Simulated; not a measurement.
The calculation used an electronic-structure code, DFT PBE, scalar-relativistic, plane waves, PAW. Cutoff 420 eV, Γ-centred meshes of about 0.25 Å⁻¹ or finer for metals and 0.3 Å⁻¹ for insulators (2π included), Gaussian smearing. No spin polarisation.

This relaxed In3BiO3 cell comes from a structure search over trial cells.

```cif
data_structure
_symmetry_space_group_name_H-M 'R3m:H'
_symmetry_Int_Tables_number 160
_cell_length_a 8.0104
_cell_length_b 8.0104
_cell_length_c 7.8058
_cell_angle_alpha 90.000
_cell_angle_beta 90.000
_cell_angle_gamma 120.000
_cell_volume 433.77
loop_
_atom_site_label
_atom_site_type_symbol
_atom_site_symmetry_multiplicity
_atom_site_Wyckoff_symbol
_atom_site_fract_x
_atom_site_fract_y
_atom_site_fract_z
_atom_site_occupancy
In1 In 9 b 0.32528 0.16264 0.52574 1
Bi1 Bi 3 a 0.00000 0.00000 0.97067 1
O1 O 9 b 0.13884 0.86116 0.46404 1
```

**Question.** Does it survive phonon and random-displacement tests?

**Answer.** As far as tested, yes. The phonons at Γ show no imaginary mode. After random moves of the atoms it relaxes back. Other q points weren't tested. The optical modes at Γ run from 70 to 453 cm⁻¹ without the long-range field that lifts LO modes in polar insulators. In has 3 O at 2.17 Å and 1 Bi at 2.93 Å; around Bi lie 3 In at 2.93 Å and 3 O at 3.02 Å; O is surrounded by 3 In at 2.17 Å and 1 Bi at 3.02 Å.

These runs have no spin–orbit coupling, which can matter for Bi.

Wall-clock times, where recorded: PBE cell relaxation (7 atoms), 37 s on one thread; PBE phonon run, 3.3 min on 3 threads. They ran on Intel Xeon 6975P-C (Granite Rapids). Launch command of the longer: `dft run input.yaml --threads 3 --pin off --max-ram 7680MiB --backend cpu --events-out ev --progress --plain --runs-dir out`. Each time covers all that its run computed. The hosts were shared with other jobs. The program was a development build.
